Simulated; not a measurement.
## One input, then a changed one: In₂Pt (Damiaoite)

First run: DFT, PBE, all-electron LAPW, non-relativistic.

Command: `dft run input.yaml --threads 2 --pin off --max-ram 6144MiB --backend cpu --events-out ev --progress --plain --runs-dir out` It took 43 s on 2 threads of Arm Neoverse V1, on a shared host, peak memory 0.62 GiB.

```yaml
crystal:
  lattice:
    - [0.0, 3.2384791921, 3.2384791921]
    - [3.2384791921, 0.0, 3.2384791921]
    - [3.2384791921, 3.2384791921, 0.0]
  atoms:
    - { symbol: In, position: [0.25, 0.25, 0.25] }
    - { symbol: In, position: [0.75, 0.75, 0.75] }
    - { symbol: Pt, position: [0.0, 0.0, 0.0] }
kpoints:
  mp_grid: { grid: [10, 10, 10] }
  band_path:
    path:
      - [0.0, 0.0, 0.0]
      - [0.5, 0.0, 0.5]
      - [0.625, 0.25, 0.625]
      - [0.375, 0.375, 0.75]
      - [0.0, 0.0, 0.0]
      - [0.5, 0.5, 0.5]
      - [0.5, 0.25, 0.75]
      - [0.5, 0.0, 0.5]
    npoints: 8
scf:
  occupations: { method: fermi_dirac, width: 0.05 }
hamiltonian:
  xc: pbe
  pseudopotentials:
    kind: all_electron
    lapw: { basis_error: 0.0005 }
    relativity: none
output:
  forces: true
  stress: true
  eigenvalues: true
  populations: true
```

The cell comes from a relaxation on PAW files under the same functional, begun from a database entry that needn't be the ground state.

This run: no relativity.

It converges in 12 SCF iterations at a pressure of 7.39 GPa.

The input is then changed:

```diff
 kpoints:
-  mp_grid: { grid: [10, 10, 10] }
+  mp_grid: { grid: [12, 12, 12] }
   band_path:
 scf:
-  occupations: { method: fermi_dirac, width: 0.05 }
+  occupations: { method: cold, width: 0.01 }
 hamiltonian:
```

Problem. Predict the outcome of the changed run.

Solution. It converges in 9 SCF iterations at a pressure of 7.35 GPa, free energy +4.3 meV/atom against the first run's. More than one line changes, and not each need have an effect. Results part of its log:
```
SCF 1 converged in 9 iterations: F = -784216.161277 eV  dr2 = 4.16e-9
NSCF: frozen V_eff on 57 k-points
SCF converged after 9 iterations
Stability not checked: this state was not tested for a lower state beside it, because cold or Methfessel-Paxton smearing, or corrected tetrahedra, fill the levels in a way that the test cannot read (fill_not_monotonic; see scf.lower_state_search)
Free energy (F): -784216.161277 eV
Harris-Foulkes:  -784216.161277 eV  (|F-HF|=6.05e-9)
Internal energy: -784216.161305 eV  (E = F + TS)
E sigma→0 (E₀):  -784216.161286 eV
Entropy (-TS):   0.000028 eV (0.009 meV/atom)
Fermi energy:    16.985838 eV
--- Per-component energies (eV) ---
  E_band       = -4834.608060
[... lines left out ...]
  P = ⅓ Tr σ = 7.3534 GPa (73.534 kbar)
--- Band table (eV; the first three rows and the last of 72) ---
  k-point 0: bands = ["-289.7782", "-289.7782", "-289.7782", "-289.7508", "-289.7508", "-89.5754", "-89.5740", "-61.2579", "-61.2387", "-61.2387", "-61.2387", "-61.2235", "-61.2235", "-61.2235", "-59.0773", "-54.9416", "-54.9416", "-54.9416", "-54.9353", "-54.9353", "-54.9353", "-30.0805", "-30.0805", "-30.0805", "1.0914", "1.0914", "1.2526", "1.2526", "1.2526", "1.4959", "1.4959", "1.4959", "1.6832", "1.6832", "8.1038", "12.3119", "12.3119", "12.3119", "13.4489", "13.4489", "18.7512", "20.7358", "20.7358", "20.7358", "21.7949", "21.7949", "21.7949", "22.6076", "22.6076", "22.6076", "24.2419"]
  k-point 1: bands = ["-289.7782", "-289.7782", "-289.7782", "-289.7508", "-289.7508", "-89.5754", "-89.5741", "-61.2579", "-61.2387", "-61.2387", "-61.2387", "-61.2235", "-61.2235", "-61.2235", "-59.0773", "-54.9415", "-54.9415", "-54.9415", "-54.9354", "-54.9354", "-54.9354", "-30.0806", "-30.0805", "-30.0805", "1.1013", "1.1013", "1.2532", "1.2568", "1.2568", "1.4921", "1.4921", "1.4946", "1.6724", "1.6724", "8.1850", "12.2466", "12.3417", "12.3417", "13.4355", "13.4355", "18.5726", "19.9990", "20.4083", "20.4083", "21.9990", "21.9990", "22.3089", "22.6408", "22.6716", "22.6716", "24.7859"]
  k-point 2: bands = ["-289.7782", "-289.7782", "-289.7782", "-289.7508", "-289.7508", "-89.5753", "-89.5741", "-61.2579", "-61.2387", "-61.2387", "-61.2387", "-61.2235", "-61.2235", "-61.2235", "-59.0774", "-54.9412", "-54.9412", "-54.9412", "-54.9358", "-54.9358", "-54.9357", "-30.0808", "-30.0805", "-30.0805", "1.1301", "1.1301", "1.2570", "1.2692", "1.2692", "1.4809", "1.4809", "1.4884", "1.6412", "1.6412", "8.4257", "12.0745", "12.4215", "12.4215", "13.4048", "13.4048", "17.5951", "19.7818", "19.8527", "19.8527", "21.8922", "21.8922", "21.9922", "23.2447", "23.2447", "23.3374", "26.1748"]
  k-point 71: bands = ["-289.7782", "-289.7782", "-289.7782", "-289.7508", "-289.7508", "-89.5747", "-89.5747", "-61.2579", "-61.2387", "-61.2387", "-61.2387", "-61.2235", "-61.2235", "-61.2235", "-59.0776", "-54.9424", "-54.9420", "-54.9385", "-54.9385", "-54.9346", "-54.9345", "-30.0812", "-30.0812", "-30.0806", "1.2282", "1.2282", "1.2810", "1.3052", "1.3857", "1.3857", "1.4255", "1.4675", "1.5319", "1.5319", "11.4257", "11.4257", "12.4571", "12.8382", "13.2616", "14.1080", "14.1206", "14.1206", "15.6130", "21.4406", "21.4406", "23.2029", "23.8179", "26.0730", "28.0726", "28.8695", "28.8695"]
--- Löwdin populations: 3 sites ---
  site symbol       q [e]
     0     In     49.0806
     1     In     49.0806
     2     Pt     77.7489
  spilling = 0.000511 (of n_electrons = 176.000000)
```
